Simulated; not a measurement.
An input:

```yaml
crystal:
  lattice:
    - [2.7505001182, 0.0, 0.0]
    - [-1.3752500591, 2.3820029755, 0.0]
    - [0.0, 0.0, 8.9831333861]
  atoms:
    - { symbol: Pd, position: [0.0, 0.0, 0.0] }
    - { symbol: Pd, position: [0.0, 0.0, 0.5] }
    - { symbol: Pd, position: [0.3333333333, 0.6666666667, 0.25] }
    - { symbol: Pd, position: [0.6666666667, 0.3333333333, 0.75] }
hamiltonian:
  xc: pbesol
  pseudopotentials:
    kind: paw
    paw:
      Pd: "pseudopotentials/Pd.paw"
basis:
  ecutwfc: 420
  fft_grid_basis: typed
kpoints:
  mp_grid: { grid: [13, 13, 4], shift: [0, 0, 0] }
magnetization:
  spin_polarized: false
scf:
  occupations: { method: fermi_dirac, width: 0.1 }
relax:
  max_steps: 60
  f_tol: 0.01
  cell: {}
```

and its output:

```
Warning: the record states the generating functional pbe (its physics header spells it `PBE`), which answers neither for hamiltonian.xc's functional nor for the pbesol family's — results may be inconsistent (PPs are generated against a specific XC)
Engine: dft, x86_64-unknown-linux-gnu
Pseudopotentials: kind: paw
Pseudopotential: Pd, paw, valence charge 18, recommended cutoff 420 eV (normal) 
Functional definition: PBEsol
  exchange = pbesol_x
  correlation = pbesol_c
Crystal: 4 atoms, lattice volume = 58.855 Å³
Basis set: ecut = 420 eV, 1153 PW (Γ), exchange–correlation on 40×40×128 points (8 copies of the dense FFT grid, shifted against one another)
Bands: 44, of which v1, the nominal top of the filled ones, is band 36 counted from 1 (35 counted from 0)
Symmetry: 24 space group operations
Space group: P63/mmc (ITA 194), of the structure as read, at distance tolerance 3.9e-5 Å
k-points: 63 of 676
Non-local potential: Pd, projectors of the file, l = 0: 2, l = 1: 2, l = 2: 2, l = 3: 1
PAW form: soft (Blöchl's): semilocal exchange-correlation on the pseudo side does not see the compensation charge
PAW frozen core: Pd, regenerated for the run's functional, and the local potential with it (the file was generated under x = pbe(κ = 0.804, μ = 0.2195149727645171), c = pbe(β = 0.06672455060314922))
PAW one-centre angular grid: Pd, 590 points (default); XC on 64 Gauss nodes
Initial density: superposition of atomic densities (neutral atoms: chi_scale 0, normalization atom), corrected by the library's trained network
Initial wavefunctions: pseudopotential atomic-orbital guess
Functional: x = pbesol(κ = 0.804, μ = 0.12345679012345678), c = pbesol(β = 0.046)
SCF iter   1: F=—  HF=-27626.671647 eV  |F-HF|=—  |Δ(HF+E_count)|=         —  Δρ=1.04e-2  dr2=5.68e-2  ethr=1.77e-3  ⟨swp⟩=5.9  Hψ=10579  notcnv=0  defer=41
SCF iter   2: F=—  HF=-27626.661002 eV  |F-HF|=—  |Δ(HF+E_count)|=   1.06e-2  Δρ=4.17e-3  dr2=9.67e-3  ethr=7.89e-5  ⟨swp⟩=1.7  Hψ=4004  notcnv=0  defer=42
SCF iter   3: F=—  HF=-27626.658943 eV  |F-HF|=—  |Δ(HF+E_count)|=   2.06e-3  Δρ=7.21e-4  dr2=3.73e-4  ethr=1.34e-5  ⟨swp⟩=2.2  Hψ=3597  notcnv=0  defer=42
SCF iter   4: F=—  HF=-27626.658899 eV  |F-HF|=—  |Δ(HF+E_count)|=   4.43e-5  Δρ=1.56e-4  dr2=2.14e-5  ethr=5.17e-7  ⟨swp⟩=1.4  Hψ=2994  notcnv=0  defer=42
SCF iter   5: F=—  HF=-27626.658925 eV  |F-HF|=—  |Δ(HF+E_count)|=   2.58e-5  Δρ=3.64e-5  dr2=1.78e-6  ethr=2.98e-8  ⟨swp⟩=1.5  Hψ=3148  notcnv=0  defer=42
SCF iter   6: F=-27626.658924 eV  HF=-27626.658924 eV  |F-HF|=1.69e-8  |Δ(HF+E_count)|=   1.46e-7  Δρ=1.17e-5  dr2=4.46e-8  ethr=1.39e-10  ⟨swp⟩=3.0  Hψ=9294  notcnv=0
SCF 1 converged in 6 iterations: F = -27626.658924 eV  dr2 = 4.46e-8
relax step   1: F+E_penalty+E_count = -27626.65892445 eV  Δ(F+E_penalty+E_count) = +0.000e0 eV  max|allowed force component| = 2.776e-17 eV/Å  Δτ_max = 0.0000 Å  P = -1.409 GPa  Ω = 58.855 Å³  (6 SCF iters, dr2 threshold 1.00e-7 eV, accepted)
Crystal: 4 atoms, lattice volume = 58.070 Å³
...
iter 5 did not close the SCF: its close was put off for the readings that it lacked (scf_convergence_deferred on its scf_iter line)
SCF iter   5: F=-27626.662433 eV  HF=-27626.662433 eV  |F-HF|=7.28e-12  |Δ(HF+E_count)|=  7.28e-12  Δρ=5.42e-8  dr2=4.22e-13  ethr=1.00e-12  ⟨swp⟩=1.0  Hψ=2772  notcnv=0
iter 6 did not close the SCF: its close was put off for the readings that it lacked (scf_convergence_deferred on its scf_iter line)
SCF iter   6: F=-27626.662433 eV  HF=-27626.662433 eV  |F-HF|=1.09e-11  |Δ(HF+E_count)|=  1.09e-11  Δρ=5.27e-9  dr2=1.19e-14  ethr=1.00e-12  ⟨swp⟩=1.0  Hψ=2772  notcnv=0
iter 7 did not close the SCF: its close was put off for the readings that it lacked (scf_convergence_deferred on its scf_iter line)
SCF iter   7: F=-27626.662433 eV  HF=-27626.662433 eV  |F-HF|=1.09e-11  |Δ(HF+E_count)|=  1.09e-11  Δρ=1.97e-9  dr2=3.21e-15  ethr=1.00e-12  ⟨swp⟩=1.0  Hψ=2772  notcnv=0
SCF iter   8: F=-27626.662433 eV  HF=-27626.662433 eV  |F-HF|=7.28e-12  |Δ(HF+E_count)|=  7.28e-12  Δρ=4.95e-10  dr2=8.89e-17  ethr=1.00e-12  ⟨swp⟩=1.0  Hψ=5796  notcnv=0
SCF 6 converged in 8 iterations: F = -27626.662433 eV  dr2 = 8.89e-17
relax step   6: F+E_penalty+E_count = -27626.66243342 eV  Δ(F+E_penalty+E_count) = +1.295e-4 eV  max|allowed force component| = 2.776e-17 eV/Å  Δτ_max = 0.0000 Å  P = +0.004 GPa  Ω = 58.432 Å³  stress off target by 4.63e-3 GPa  SCF on the basis re-selected at this cell (its energy is not comparable with the rows above)  (8 SCF iters)
basis re-selected at this cell: Δ(F+E_penalty+E_count) = +1.295e-4 eV, ΔP = +0.004 GPa vs the last step (what re-selecting the basis moved, of the pressure what is left beyond the Pulay correction that the steps carried, after the strain that the cell walked since its last selection, with what the two solves' SCF thresholds leave and, on support functions, any second-order correction that the steps lacked; it is no measure of the basis error at this ecutwfc). This SCF's stress stands 4.63e-3 GPa from its target on what of the cell is left free (relax.cell.stress_tol is 5.00e-2 GPa) and its largest allowed force component is 2.78e-17 eV/Å (relax.f_tol is 1.00e-2 eV/Å): within both
SCF converged after 8 iterations
Free energy (F): -27626.662433 eV
Harris-Foulkes:  -27626.662433 eV  (|F-HF|=7.28e-12)
Internal energy: -27626.410934 eV  (E = F + TS)
E sigma→0 (E₀):  -27626.536684 eV
Entropy (-TS):   -0.251499 eV (-62.875 meV/atom)
Fermi energy:    19.961420 eV
--- Per-component energies (eV) ---
  E_band       = -539.735449
  E_kinetic    = 2054.355922
  E_local      = -6940.750355  (includes V_loc(G=0)·N_el)
  E_nonlocal   = 877.041887
  E_hartree    = 2816.416231
  E_xc         = -671.079334
  E_vxc        = -845.166067  (∫ρ·V_xc dr)
  E_paw        = -14739.141600  (= ΣΔE_a)
  E_vpaw       = -1318.050194  (= ΣTr[D̂ρ^β])
  E_aug_tail   = 0.000896  (compensation charges beyond the density's cutoff)
  E_ewald      = -11024.464678
  E_core_change = 1.210096  (= ΣΔE_core)
  E_smearing   = -0.251499  (= −TS)
  E_closure    = -0.000000  (closes the sum)
  Σ components = -27626.662433   (vs F -27626.662433, Δ=0.00e0)
--- Forces (eV/Å), atoms counted from 1 ---
  atom   1  Pd     0.00000000     0.00000000     0.00000000
  atom   2  Pd     0.00000000     0.00000000     0.00000000
  atom   3  Pd     0.00000000    -0.00000000     0.00000000
  atom   4  Pd     0.00000000     0.00000000     0.00000000
  max |Σ_I F_I| component: 3.79e-29 eV/Å
--- Stress (GPa, compression-positive) ---
        0.004629       0.000000       0.000000
        0.000000       0.004629       0.000000
        0.000000       0.000000       0.001809
  P = ⅓ Tr σ = 0.0037 GPa (0.037 kbar)
--- Relaxed structure (5 steps of the walk, 5 accepted, 1 SCFs on fresh bases) ---
  F+E_penalty+E_count = -27626.66243342 eV   max|allowed force component| = 2.776e-17 eV/Å   (the final SCF, on the basis selected at the relaxed cell)
  cell:  # Å, volume = 58.4317 Å³
    - [2.7355829044556446, 7.092896994147168e-37, 0.0]
    - [-1.3677914522278223, 2.3690842894170068, 0.0]
    - [0.0, 0.0, 9.016086729959142]
  atoms:
    - { symbol: Pd, position: [6.151080120659909e-34, 2.0971345731563673e-34, 3.5732334172085064e-36] }
    - { symbol: Pd, position: [5.7644337835090975e-34, 1.524423123459046e-34, 0.5] }
    - { symbol: Pd, position: [0.33333333333333337, 0.6666666666666669, 0.25] }
    - { symbol: Pd, position: [0.6666666666666667, 0.33333333333333337, 0.75] }
```

Command:

```sh
dft run input.yaml --threads 2 --pin off --max-ram 5120MiB --backend cpu --events-out ev --progress --plain --runs-dir out
```

On 2 threads of Intel(R) Xeon(R) Platinum 8488C (Sapphire Rapids) (shared host) this took about 16 s of wall time and 30 s of CPU time.
